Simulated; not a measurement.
## Relaxing cadmium (dhcp)

The calculation used DFT, revPBE, plane waves (420 eV) with PAW, scalar-relativistic. (PAW data from PBE, frozen cores regenerated.)

k-point mesh 12×12×3, Fermi-Dirac smearing 0.1 eV, no spin polarisation. Cell and atoms relax.

Starting structure:

```
Cd
1.0
     3.12529    0.00000    0.00000
    -1.56265    2.70658    0.00000
     0.00000    0.00000   10.20721
Cd
4
Direct
  0.00000 0.00000 0.00000
  0.00000 0.00000 0.50000
  0.33333 0.66667 0.25000
  0.66667 0.33333 0.75000
```

What cell does the relaxation end in?

P6_3/mmc with a = 3.231 Å, c = 10.573 Å (c/a = 3.272); 23.90 Å³ per atom against 21.59 at the start (10.7 %).

How much energy does the relaxation gain?

29.0 meV per atom.

Path of the relaxation (the plane waves are chosen anew near the end, which can shift the energy a little):

```
step  E − E(final) (meV/atom)  V (Å³/atom)  P (GPa)  max force (eV/Å)
   0                    29.02       21.585     4.56             0.000
   1                     0.82       24.010    -0.16             0.000
   2                     0.72       23.917    -0.04             0.000
   3                     0.70       23.886     0.01             0.000
   4                     0.70       23.876     0.02             0.000
   5                     0.69       23.896     0.00             0.000
   6                     0.00       23.896    -0.02             0.000
```

The revPBE relaxation behind this (4 atoms in its input) took 25 s of wall time on 2 threads (processor not recorded). The program was a development build.
